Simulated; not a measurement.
Start of a relaxation of AsS5:

```
As S
1.0
     6.01942    0.00000    0.00000
    -3.00971    5.21297    0.00000
     0.00000    0.00000    5.59503
As S
1 5
Direct
  0.00000 0.00000 0.00000
  0.00000 0.68074 0.50000
  0.68074 0.00000 0.50000
  0.31926 0.31926 0.50000
  0.66667 0.33333 0.00000
  0.33333 0.66667 0.00000
```

The calculation used DFT PBE, scalar-relativistic, plane waves, PAW. Cutoff 420 eV, Gaussian smearing, Γ-centred meshes. Cell and atoms relax first on a coarse mesh and then on a finer one. In between, the cell is made exact in the group found at 0.06 Å. In metals the finer mesh still leaves noise of several meV/atom or more. The steps can't lower the symmetry of their start. No spin polarisation.

A guess keeps its type if space group and coordination stay and the shape of the cell changes little (axis ratios within about 15 %, angles within 6°); the volume may change.

**Question.** Does this structure survive the relaxation?

**Answer.** It doesn't keep its type. The symmetry stays P-62m (No. 189). The volume per atom shrinks by 19.0 %, from 29.3 to 23.7 Å³. The shortest distance goes from 3.33 Å (S–S) to 2.11 Å (S–S). The ratio c/a of the conventional cell changes by a factor of 1.77. Counting neighbours within 15 % of an atom's shortest distance, the start has As 12, S 12 and the end As 6, S 2/6. In detail, at the end As has 6 S at 2.68 Å; around S on a site of symmetry m2m lie 2 S at 2.11 Å; around S on a site of symmetry -6 lie 3 As at 2.68 Å and 3 S at 2.68 Å.

```cif
data_structure
_symmetry_space_group_name_H-M 'P 1'
_symmetry_Int_Tables_number 1
_cell_length_a 4.6421
_cell_length_b 4.6421
_cell_length_c 7.6163
_cell_angle_alpha 90.000
_cell_angle_beta 90.000
_cell_angle_gamma 120.000
_cell_volume 142.13
loop_
_atom_site_label
_atom_site_type_symbol
_atom_site_fract_x
_atom_site_fract_y
_atom_site_fract_z
_atom_site_occupancy
As1 As 0.00000 0.00000 0.00000 1
S1 S 0.00000 0.73798 0.50000 1
S2 S 0.73798 0.00000 0.50000 1
S3 S 0.26202 0.26202 0.50000 1
S4 S 0.66667 0.33333 0.00000 1
S5 S 0.33333 0.66667 0.00000 1
```

Energies over the elements count from the elements' standard structures at the same level, with no fitted energy shifts.

**Question.** At what energy does it end?

**Answer.** +0.74 eV/atom. A positive value: parting into the elements would lower its energy.

The last run used a 12×12×6 mesh (in the run's order of axes) for its 6-atom cell and Gaussian smearing of 0.10 eV. No dispersion correction is applied, so the spacing and binding between layers, chains or molecules are poorly described. An odd number of electrons in the primitive cell allows no gap without spin; a larger cell or a magnetic state could open one. The cell is a metal run without spin; a magnetic state may lie lower. The reference forms of As and S are held partly by dispersion forces, which this level lacks. A structure relaxed within its symmetry needn't be a true minimum. Another cell of AsS5 relaxed alike, in I4/mcm, lies 225 meV/atom lower, so this cell isn't the stable form at this level.

In counts of neighbours, a slash parts the counts of unlike sites.

Wall-clock times, where recorded: PBE single point (6 atoms), 3.5 s; PBE cell relaxation (5 runs, 6 to 12 atoms), 31 s to 5.9 min each. They ran on one thread of Intel Xeon at 2.7 GHz. Launch command: `dft run input.yaml --threads 1 --pin off --max-ram 2560MiB --backend cpu --events-out ev --progress --plain --runs-dir out`. The times give a sense of scale, and aren't a controlled comparison. The hosts were shared with other jobs. The program was a development build.
